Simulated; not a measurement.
# From PBEsol to G0W0: AlGaAs2 (zincblende [001] superlattice) (Pmm2)

How far does one-shot GW move the PBEsol gap of AlGaAs2 (zincblende [001] superlattice) (Pmm2)?

Main program and level: unnamed code; PBEsol, then G0W0 on it, plane waves, PAW.

The structure was built from a prototype and need not be the compound's stable phase.

## Step 1: The starting structure

It takes space group P-4m2 (No. 115, tetragonal). The conventional cell has a = 4.000 Å, b = 4.000 Å, c = 5.657 Å, α = 90.00°, β = 90.00°, γ = 90.00°. Nearest to Ga lie 4 As at 2.45 Å. Nearest to As lie 2 Ga at 2.45 Å and 2 Al at 2.45 Å. Al has 4 As at 2.45 Å nearest. It derives from GaAs. Farther neighbours are not listed. That group holds within 0.01 Å; judged at 0.001 Å it is Pmm2 (No. 25).

Structure file:

```cif
data_structure
_symmetry_space_group_name_H-M 'P-4m2'
_symmetry_Int_Tables_number 115
_cell_length_a 4.0003
_cell_length_b 4.0003
_cell_length_c 5.6573
_cell_angle_alpha 90.000
_cell_angle_beta 90.000
_cell_angle_gamma 90.000
_cell_volume 90.53
loop_
_atom_site_label
_atom_site_type_symbol
_atom_site_symmetry_multiplicity
_atom_site_Wyckoff_symbol
_atom_site_fract_x
_atom_site_fract_y
_atom_site_fract_z
_atom_site_occupancy
Ga1 Ga 1 a 0.00000 0.00000 0.00000 1
As1 As 2 g 0.50000 0.00000 0.24969 1
Al1 Al 1 c 0.50000 0.50000 0.50000 1
```

The start is a generated structure, not a measured one. The default PAW set here is soft_2. Its files were made with PBE.

## Step 2: Relaxing the structure

The structure is relaxed first.

This step: DFT, PBEsol, plane waves, PAW.

Contents of input.yaml:

```yaml
crystal:
  lattice:
    - [4.0002798379, 0.0, 0.0]
    - [0.0, 4.0002798379, 0.0]
    - [0.0, 0.0, 5.6572522277]
  atoms:
    - { symbol: Ga, position: [0.0, 0.0, 0.1251568783] }
    - { symbol: As, position: [0.5, 0.0, 0.3748431217] }
    - { symbol: Al, position: [0.5, 0.5, 0.6245293652] }
    - { symbol: As, position: [0.0, 0.5, 0.8748431217] }
kpoints:
  mp_grid: { grid: [6, 6, 4] }
hamiltonian:
  xc: pbesol
scf:
  occupations: { method: fermi_dirac, width: 0.02 }
relax:
  f_tol: 0.015
  max_steps: 100
  cell: {}
```

Launch:

```console
dft run input.yaml --threads 3 --pin off --max-ram 92160MiB --backend cuda --events-out ev --progress --plain --runs-dir out --devices 1 --max-vram 13GiB  # rebuilt from the run's record
```

Numbers of over 12 decimals in the logs are rounded to 6 here.

The program printed:

```text
GPUs: using 1 of 1 available (devices: 1).
Engine: dft, x86_64-unknown-linux-gnu
Pseudopotentials: kind: paw
Pseudopotential: Ga, paw, valence charge 13, recommended cutoff 420 eV (normal), Ga.paw
Pseudopotential: As, paw, valence charge 15, recommended cutoff 420 eV (normal), As.paw
Pseudopotential: Al, paw, valence charge 3, recommended cutoff 420 eV (normal), Al.paw
Functional definition: PBEsol
  exchange = pbesol_x
  correlation = pbesol_c
device memory: the entry about to start is reckoned to put 1.8 GiB on a device that reports 58.7 GiB free (of which the cap on the GPU budget leaves the run 13.0 GiB)
GPU FFT provider: cuFFT
GPU libraries: cuBLAS 13.8.2, cuFFT 12.4.0, cuSOLVER 12.3.4
Crystal: 4 atoms, lattice volume = 90.529 Å³
Basis set: ecut = 420 eV, 1787 PW (Γ), exchange–correlation on 54×54×80 points (8 copies of the dense FFT grid, shifted against one another)
Bands: 28, of which v1, the nominal top of the filled ones, is band 23 counted from 1 (22 counted from 0)
Symmetry: 4 space group operations
Space group: Pmm2 (ITA 25), of the structure as read, at distance tolerance 4.5e-5 Å
k-points: 48 of 144 (time reversal used)
Non-local potential: Ga, projectors of the file, l = 0: 2, l = 1: 2, l = 2: 3, l = 3: 1
Non-local potential: As, projectors of the file, l = 0: 2, l = 1: 2, l = 2: 3, l = 3: 1
Non-local potential: Al, projectors of the file, l = 0: 2, l = 1: 2, l = 2: 1
PAW form: soft (Blöchl's): semilocal exchange-correlation on the pseudo side does not see the compensation charge
PAW frozen core: Ga, regenerated for the run's functional, and the local potential with it (the file was generated under x = pbe(κ = 0.804, μ = 0.219515), c = pbe(β = 0.066725))
PAW frozen core: As, regenerated for the run's functional, and the local potential with it (the file was generated under x = pbe(κ = 0.804, μ = 0.219515), c = pbe(β = 0.066725))
PAW frozen core: Al, regenerated for the run's functional, and the local potential with it (the file was generated under x = pbe(κ = 0.804, μ = 0.219515), c = pbe(β = 0.066725))
PAW one-centre angular grid: Ga, 590 points (default); XC on 64 Gauss nodes
PAW one-centre angular grid: As, 590 points (default); XC on 64 Gauss nodes
PAW one-centre angular grid: Al, 110 points (default); XC on 64 Gauss nodes
Initial density: superposition of atomic densities (neutral atoms: chi_scale 0, normalization atom), corrected by the library's trained network
Initial wavefunctions: pseudopotential atomic-orbital guess
GPU buffer pool allocated for 29160 grid points (all kernels)
GPU transforms: local potential and band sums: pruned to the plane-wave sphere, on 27×27×40
Functional: x = pbesol(κ = 0.804, μ = 0.123457), c = pbesol(β = 0.046)
SCF iter   1: F=—  HF=-13895.276763 eV  |F-HF|=—  |Δ(HF+E_count)|=         —  Δρ=2.86e-3  dr2=1.26e-2  ethr=1.77e-3  ⟨swp⟩=7.2  Hψ=6139  notcnv=0
preconditioner: auto → Resta (q_TF=auto, 2.437 Å⁻¹)  ε∞=3.5  [insulator: Δε(μ)=1.000 eV  Ē_g=12.541 eV  σ=0.020 eV  W_gap=1.00  n_scr=20 (ndim 8)  ℏωp=19.9 eV  f_vac=0.036  D(μ)=0.00/eV (n_scr^D=0)  ε∞_Penn≈3.5]
SCF iter   2: F=—  HF=-13895.272290 eV  |F-HF|=—  |Δ(HF+E_count)|=   4.47e-3  Δρ=1.56e-3  dr2=3.54e-3  ethr=2.74e-5  ⟨swp⟩=2.9  Hψ=2973  notcnv=0
SCF iter   3: F=—  HF=-13895.271849 eV  |F-HF|=—  |Δ(HF+E_count)|=   4.40e-4  Δρ=4.94e-4  dr2=3.49e-4  ethr=7.69e-6  ⟨swp⟩=2.0  Hψ=2198  notcnv=0
SCF iter   4: F=—  HF=-13895.271908 eV  |F-HF|=—  |Δ(HF+E_count)|=   5.87e-5  Δρ=2.08e-4  dr2=5.36e-5  ethr=7.59e-7  ⟨swp⟩=2.0  Hψ=1968  notcnv=0
SCF iter   5: F=—  HF=-13895.272035 eV  |F-HF|=—  |Δ(HF+E_count)|=   1.27e-4  Δρ=1.09e-4  dr2=8.75e-6  ethr=1.17e-7  ⟨swp⟩=2.0  Hψ=1961  notcnv=0
SCF iter   6: F=—  HF=-13895.272045 eV  |F-HF|=—  |Δ(HF+E_count)|=   9.87e-6  Δρ=1.75e-5  dr2=2.49e-7  ethr=1.90e-8  ⟨swp⟩=2.0  Hψ=1961  notcnv=0
SCF iter   7: F=-13895.272045 eV  HF=-13895.272045 eV  |F-HF|=8.68e-9  |Δ(HF+E_count)|=   3.60e-7  Δρ=4.50e-6  dr2=1.46e-8  ethr=2.17e-10  ⟨swp⟩=4.0  Hψ=4848  notcnv=0
SCF 1 converged in 7 iterations: F = -13895.272045 eV  dr2 = 1.46e-8
  greatest PAW one-centre occupation: 0.999 electrons in one spin orbital (limit 2), on the As atom at site 1 (counted from 0), in its partial waves of l = 2
relax step   1: F+E_penalty+E_count = -13895.27204531 eV  Δ(F+E_penalty+E_count) = +0.000e0 eV  max|allowed force component| = 2.565e-2 eV/Å  Δτ_max = 0.0000 Å  P = +0.398 GPa  Ω = 90.529 Å³  (7 SCF iters, dr2 threshold 1.00e-7 eV, accepted)
[...]
relax step   2: F+E_penalty+E_count = -13895.27279467 eV  Δ(F+E_penalty+E_count) = -7.494e-4 eV  max|allowed force component| = 5.155e-3 eV/Å  Δτ_max = 0.0021 Å  P = +0.047 GPa  Ω = 90.970 Å³  energy of the carried Pulay correction = -7.931e-5 eV  (4 SCF iters, dr2 threshold 4.00e-7 eV, accepted)
[...]
relax step   3: F+E_penalty+E_count = -13895.27279481 eV  Δ(F+E_penalty+E_count) = -1.487e-7 eV  max|allowed force component| = 1.962e-3 eV/Å  Δτ_max = 0.0005 Å  P = -0.001 GPa  Ω = 91.032 Å³  energy of the carried Pulay correction = -9.053e-5 eV  (5 SCF iters, dr2 threshold 6.29e-9 eV, accepted)
[...]
relax step   4: F+E_penalty+E_count = -13895.27288631 eV  Δ(F+E_penalty+E_count) = -9.150e-5 eV  max|allowed force component| = 1.961e-3 eV/Å  Δτ_max = 0.0000 Å  P = -0.001 GPa  Ω = 91.032 Å³  stress off target by 1.35e-3 GPa  SCF on the basis re-selected at this cell (its energy is not comparable with the rows above)  (5 SCF iters)
basis re-selected at this cell: Δ(F+E_penalty+E_count) = -9.150e-5 eV, ΔP = +0.001 GPa vs the last step (what re-selecting the basis moved, of the pressure what is left beyond the Pulay correction that the steps carried, after the strain that the cell walked since its last selection, with what the two solves' SCF thresholds leave and, on support functions, any second-order correction that the steps lacked; it is no m [...]
SCF converged after 5 iterations
Free energy (F): -13895.272886 eV
Harris-Foulkes:  -13895.272886 eV  (|F-HF|=5.82e-11)
Internal energy: -13895.272886 eV  (E = F + TS)
E sigma→0 (E₀):  -13895.272886 eV
Fermi energy:    7.589152 eV
--- Per-component energies (eV) ---
  E_band       = -594.425486
  E_kinetic    = 345.866071
  E_local      = -6335.400503  (includes V_loc(G=0)·N_el)
  E_nonlocal   = -899.686505
  E_hartree    = 3247.409240
  E_xc         = -265.048088
  E_vxc        = -245.545133  (∫ρ·V_xc dr)
  E_paw        = -5991.305984  (= ΣΔE_a)
  E_vpaw       = 45.522295  (= ΣTr[D̂ρ^β])
  E_aug_tail   = -0.000126  (compensation charges beyond the density's cutoff)
  E_ewald      = -3999.921967
  E_core_change = 2.814974  (= ΣΔE_core)
  E_smearing   = -0.000000  (= −TS)
  E_closure    = -0.000000  (closes the sum)
  Σ components = -13895.272886   (vs F -13895.272886, Δ=0.00e0)
--- Forces (eV/Å), atoms counted from 1 ---
  atom   1  Ga     0.00000000     0.00000000    -0.00196055
  atom   2  As     0.00000000     0.00000000    -0.00070924
  atom   3  Al     0.00000000     0.00000000     0.00164222
  atom   4  As     0.00000000     0.00000000     0.00102763
  max |Σ_I F_I| component: 6.25e-8 eV/Å
--- Stress (GPa, compression-positive) ---
        0.000220       0.000000       0.000000
        0.000000      -0.000707       0.000000
        0.000000       0.000000      -0.001351
  P = ⅓ Tr σ = -0.0006 GPa (-0.006 kbar)
--- Band table (eV; the first three rows and the last of 48) ---
  k-point 0: bands = [... 19 lower, 4.6557, 7.0542, 7.0840, 7.0841, 8.0931, 8.4906, 9.1527, 11.0634, ... 1 higher]
  k-point 1: bands = [... 19 lower, 4.8901, 5.4410, 6.5127, 6.5128, 8.5382, 9.4242, 10.0376, 10.3863, ... 1 higher]
  k-point 2: bands = [... 19 lower, 5.4624, 5.4629, 5.6756, 5.6762, 9.0572, 9.4591, 10.5155, 10.5917, ... 1 higher]
  k-point 47: bands = [... 19 lower, 3.6416, 3.8193, 4.0016, 4.0017, 11.5013, 11.5021, 11.9003, 12.5089, ... 1 higher]
--- Relaxed structure (3 steps of the walk, 3 accepted, 1 SCFs on fresh bases) ---
  F+E_penalty+E_count = -13895.27288631 eV   max|allowed force component| = 1.961e-3 eV/Å   (the final SCF, on the basis selected at the relaxed cell)
  cell:  # Å, volume = 91.0325 Å³
    - [4.012871, 0.0, 0.0]
    - [0.0, 4.012877, 0.0]
    - [0.0, 0.0, 5.653082]
  atoms:
    - { symbol: Ga, position: [0.0, 0.0, 0.124868] }
    - { symbol: As, position: [0.5, 0.0, 0.375079] }
    - { symbol: Al, position: [0.5, 0.5, 0.624822] }
    - { symbol: As, position: [0.0, 0.5, 0.874604] }
```

Elapsed: 7 s, on 1 × NVIDIA H100 80GB HBM3 (shared by 6 runs) with 3 threads of AMD EPYC 7R13 (Zen 3), shared host; peak memory 1 GiB; 6.5 s of CPU time.

Relaxation path:

| step | energy less that of the first step (eV) | largest force component (eV/Å) | pressure (GPa) | volume (Å³) |
| --- | --- | --- | --- | --- |
| 1 | 0.0000 | 0.0257 | 0.40 | 90.53 |
| 2 | -0.0008 | 0.0052 | 0.05 | 90.97 |
| 3 | -0.0008 | 0.0020 | 0.00 | 91.03 |
| 4* | -0.0008 | 0.0020 | 0.00 | 91.03 |

Relaxation steps marked * repeat the geometry before them on a plane-wave basis chosen anew for their cell, so energy and pressure can jump there.

The run keeps the 4 symmetry operations that it works with, so distortions that break them were not tested.

```
     cell as run  before  after  change
           a (Å)   4.000  4.013  +0.3 %
           b (Å)   4.000  4.013  +0.3 %
           c (Å)   5.657  5.653  -0.1 %
volume (Å³/atom)   22.63  22.76  +0.6 %
```

Final coordinates:

```xyz
4
Lattice="4.0129 0.0000 0.0000 0.0000 4.0129 0.0000 0.0000 0.0000 5.6531" Properties=species:S:1:pos:R:3 pbc="T T T"
Ga    0.0000    0.0000    0.7059
As    2.0064    0.0000    2.1204
Al    2.0064    2.0064    3.5322
As    0.0000    2.0064    4.9442
```

The program's warnings for this run: band table not solved further.

## Step 3: Bands along the symmetry lines

Levels along a band path and on the mesh show where this functional puts the band edges.

Contents of input.yaml:

```yaml
crystal:
  lattice:
    - [4.0128705491, 0.0, 0.0]
    - [0.0, 4.012877171, 0.0]
    - [0.0, 0.0, 5.6530816987]
  atoms:
    - { symbol: Ga, position: [0.0, 0.0, 0.1248676123] }
    - { symbol: As, position: [0.5, 0.0, 0.3750789282] }
    - { symbol: Al, position: [0.5, 0.5, 0.6248220763] }
    - { symbol: As, position: [0.0, 0.5, 0.8746038701] }
kpoints:
  mp_grid: { grid: [6, 6, 4] }
  band_path:
    path:
      - [[0.0, 0.0, 0.0], [0.5, 0.0, 0.0], [0.5, 0.5, 0.0], [0.0, 0.5, 0.0], [0.0, 0.0, 0.0], [0.0, 0.0, 0.5], [0.5, 0.0, 0.5], [0.5, 0.5, 0.5], [0.0, 0.5, 0.5], [0.0, 0.0, 0.5]]
      - [[0.5, 0.0, 0.0], [0.5, 0.0, 0.5]]
      - [[0.0, 0.5, 0.0], [0.0, 0.5, 0.5]]
      - [[0.5, 0.5, 0.0], [0.5, 0.5, 0.5]]
    npoints: 10
hamiltonian:
  xc: pbesol
scf:
  occupations: { method: fermi_dirac, width: 0.02 }
  n_extra_bands: 5
output:
  eigenvalues: true
  forces: true
  stress: true
  write_density: true
  write_potential: true
  elf: true
  volumetric_format: npy
```

The program printed:

```text
[...]
GPUs: using 1 of 1 available (devices: 1).
[...]
GPU FFT provider: cuFFT
GPU libraries: cuBLAS 13.8.2, cuFFT 12.4.0, cuSOLVER 12.3.4
Crystal: 4 atoms, lattice volume = 91.032 Å³
Basis set: ecut = 420 eV, 1787 PW (Γ), exchange–correlation on 54×54×80 points (8 copies of the dense FFT grid, shifted against one another)
Bands: 28, of which v1, the nominal top of the filled ones, is band 23 counted from 1 (22 counted from 0)
Symmetry: 4 space group operations
[...]
k-points: 48 of 144 (time reversal used)
[...]
GPU buffer pool allocated for 29160 grid points (all kernels)
[...]
SCF iter   1: F=—  HF=-13895.277621 eV  |F-HF|=—  |Δ(HF+E_count)|=         —  Δρ=2.88e-3  dr2=1.28e-2  ethr=1.77e-3  ⟨swp⟩=7.3  Hψ=6148  notcnv=0
[...]
SCF iter   7: F=-13895.272886 eV  HF=-13895.272886 eV  |F-HF|=1.37e-8  |Δ(HF+E_count)|=   4.43e-7  Δρ=4.65e-6  dr2=1.56e-8  ethr=2.17e-10  ⟨swp⟩=8.3  Hψ=10568  notcnv=0
SCF 1 converged in 7 iterations: F = -13895.272886 eV  dr2 = 1.56e-8
[...]
NSCF: frozen V_eff on 124 k-points
SCF converged after 7 iterations
Free energy (F): -13895.272886 eV
[...]
Internal energy: -13895.272886 eV  (E = F + TS)
E sigma→0 (E₀):  -13895.272886 eV
Fermi energy:    7.589155 eV
[...]
--- Forces (eV/Å), atoms counted from 1 ---
  atom   1  Ga     0.00000000     0.00000000    -0.00196093
  atom   2  As     0.00000000     0.00000000    -0.00071563
  atom   3  Al     0.00000000     0.00000000     0.00164112
  atom   4  As     0.00000000     0.00000000     0.00103458
  max |Σ_I F_I| component: 8.60e-7 eV/Å
--- Stress (GPa, compression-positive) ---
        0.000049       0.000000       0.000000
        0.000000      -0.000883       0.000000
        0.000000       0.000000      -0.001509
  P = ⅓ Tr σ = -0.0008 GPa (-0.008 kbar)
--- Band table (eV; the first three rows and the last of 48) ---
  k-point 0: bands = [... 19 lower, 4.6557, 7.0542, 7.0840, 7.0841, 8.0931, 8.4906, 9.1527, 11.0634, ... 1 higher]
  k-point 1: bands = [... 19 lower, 4.8901, 5.4410, 6.5126, 6.5128, 8.5383, 9.4242, 10.0376, 10.3863, ... 1 higher]
  k-point 2: bands = [... 19 lower, 5.4624, 5.4629, 5.6756, 5.6762, 9.0572, 9.4591, 10.5155, 10.5917, ... 1 higher]
  k-point 47: bands = [... 19 lower, 3.6416, 3.8193, 4.0016, 4.0017, 11.5014, 11.5022, 11.9003, 12.5089, ... 1 higher]
```

It took 6.6 s on 1 × NVIDIA H100 80GB HBM3 (shared by 6 runs) with 3 threads; peak memory 0.96 GiB; 5.8 s of CPU time.

This step gave:

```
pressure             : -7.81e-4 GPa
filled bands         : 23
gap                  : 1.009 eV
valence top at       : Γ
conduction bottom at : Γ
least direct gap     : 1.009 eV
```

Over mesh and path the gap is 1.009 eV, direct, at k = Γ.

Electronic bands along the path, in eV, zero at the top of the highest nominally filled band:

| point | band 20 | band 21 | band 22 | band 23 | band 24 | band 25 | band 26 | band 27 |
| --- | --- | --- | --- | --- | --- | --- | --- | --- |
| Γ | -2.43 | -0.03 | 0.00 | 0.00 | 1.01 | 1.41 | 2.07 | 3.98 |
| halfway | -2.74 | -2.03 | -1.20 | -0.22 | 1.97 | 2.82 | 4.16 | 4.41 |
| X | -3.11 | -3.10 | -1.08 | -1.05 | 2.86 | 3.13 | 5.56 | 5.68 |
| halfway | -2.79 | -2.78 | -2.27 | -2.22 | 2.55 | 2.71 | 3.09 | 3.77 |
| S | -2.42 | -2.40 | -2.40 | -2.38 | 1.36 | 1.36 | 1.45 | 2.39 |
| halfway | -2.79 | -2.78 | -2.27 | -2.22 | 2.55 | 2.71 | 3.09 | 3.77 |
| Y | -3.11 | -3.10 | -1.08 | -1.05 | 2.86 | 3.13 | 5.56 | 5.68 |
| halfway | -2.74 | -2.03 | -1.20 | -0.22 | 1.97 | 2.82 | 4.16 | 4.41 |
| Γ | -2.43 | -0.03 | 0.00 | 0.00 | 1.01 | 1.41 | 2.07 | 3.98 |
| halfway | -2.19 | -1.64 | -0.57 | -0.57 | 1.45 | 2.34 | 2.95 | 3.30 |
| Z | -1.62 | -1.62 | -1.41 | -1.41 | 1.97 | 2.38 | 3.43 | 3.51 |
| halfway | -1.58 | -1.46 | -1.35 | -1.19 | 2.23 | 2.90 | 4.22 | 4.47 |
| U | -1.02 | -1.00 | -0.95 | -0.91 | 1.02 | 1.99 | 4.46 | 4.47 |
| halfway | -3.06 | -2.87 | -1.72 | -1.72 | 3.02 | 3.69 | 4.06 | 4.16 |
| R | -3.44 | -3.26 | -3.08 | -3.08 | 4.42 | 4.42 | 4.82 | 5.42 |
| halfway | -3.06 | -2.86 | -1.72 | -1.72 | 3.02 | 3.69 | 4.06 | 4.16 |
| T | -1.02 | -1.00 | -0.95 | -0.91 | 1.02 | 1.99 | 4.46 | 4.47 |
| halfway | -1.58 | -1.46 | -1.35 | -1.19 | 2.23 | 2.90 | 4.22 | 4.47 |
| Z | -1.62 | -1.62 | -1.41 | -1.41 | 1.97 | 2.38 | 3.43 | 3.51 |
| jump to X | -3.11 | -3.10 | -1.08 | -1.05 | 2.86 | 3.13 | 5.56 | 5.68 |
| halfway | -2.12 | -2.03 | -1.05 | -1.00 | 2.17 | 2.82 | 4.44 | 4.62 |
| U | -1.02 | -1.00 | -0.95 | -0.91 | 1.02 | 1.99 | 4.46 | 4.47 |
| jump to Y | -3.11 | -3.10 | -1.08 | -1.05 | 2.86 | 3.13 | 5.56 | 5.68 |
| halfway | -2.12 | -2.03 | -1.05 | -1.00 | 2.17 | 2.82 | 4.44 | 4.62 |
| T | -1.02 | -1.00 | -0.95 | -0.91 | 1.02 | 1.99 | 4.46 | 4.47 |
| jump to S | -2.42 | -2.40 | -2.40 | -2.38 | 1.36 | 1.36 | 1.45 | 2.39 |

Electrostatic potential energy in the ca plane at fractional y = 0.000, with atoms of Ga and As within 0.2 Å of it. With pseudopotentials it is smooth inside the atoms' cores, unlike the true potential.

Ten even steps from '0' (-16 eV) to '9' (11 eV), each cell a mean:
```
0000279999999985
3001578999999997
7656654689999998
9886334258999999
9985389637999999
9984399727999999
9986267437999999
8777532368999999
5324677899999998
1000378999999986
0000179999999985
```
Columns run along c (5.7 Å; values clipped at the 3rd and 97th percentile), rows up along a (4.0 Å). Atoms in or near the plane, at fractional coordinates: Ga at (0.12, 0.00), As at (0.38, 0.50).

Valence density in the ca plane at fractional y = 0.000, with atoms of Ga and As within 0.2 Å of it. It is the smooth field of the valence electrons, not physical close to the nuclei.

Values in e/Å³, 11 rows by 16 columns, each cell a mean:
```
 1 12 19  5  1  0  0  0  0  0  0  0  0  0  0  0
 0  1  2  1  0  0  0  0  0  0  0  0  0  0  0  0
 0  0  0  0  1  1  1  0  0  0  0  0  0  0  0  0
 0  0  0  0  1  2  3  1  0  0  0  0  0  0  0  0
 0  0  0  1  2 12 18  7  1  0  0  0  0  0  0  0
 0  0  0  1  3 17 25  9  1  0  0  0  0  0  0  0
 0  0  0  0  1  6  8  3  1  0  0  0  0  0  0  0
 0  0  0  0  1  1  1  1  0  0  0  0  0  0  0  0
 0  1  1  1  0  0  0  0  0  0  0  0  0  0  0  0
 1  5  7  2  1  0  0  0  0  0  0  0  0  0  0  0
 2 21 35  9  1  0  0  0  0  0  0  0  0  0  0  0
```
Columns run along c (5.7 Å), rows up along a (4.0 Å). Atoms in or near the plane, at fractional coordinates: Ga at (0.12, 0.00), As at (0.38, 0.50).

[end of part 1 of 2]

[Paths, hosts, dates, memory and timing lines, banners, echoed tables and standing remarks are left out of the program output.]

[Logs are printed without paths, hosts, clocks, repeated set-up lines and the standing remarks that a program may print on its own settings, such as how far it seeks lower states.]

[Runs of the session that timed out or met a known fault of the program may be left out.]

[Cells called generated may have been cut or substituted from an entry of the Crystallography Open Database or the Materials Project.]

[Hosts, paths, dates, database ids (printed as entryN), source tags and the programs' standing remarks are cut or masked in the printed files.]

[Where an RPA ε∞ is given, it is that of the G0W0 mesh and is not shown converged in it. Names of k-points follow the symmetry that the program found, which can be lower than the space group named. Band edges on a path are those of the sampled points; other points can move an edge, and change direct to indirect where valleys lie close.]

[Hybrid gaps are those of their k-mesh and are not shown converged in it.]
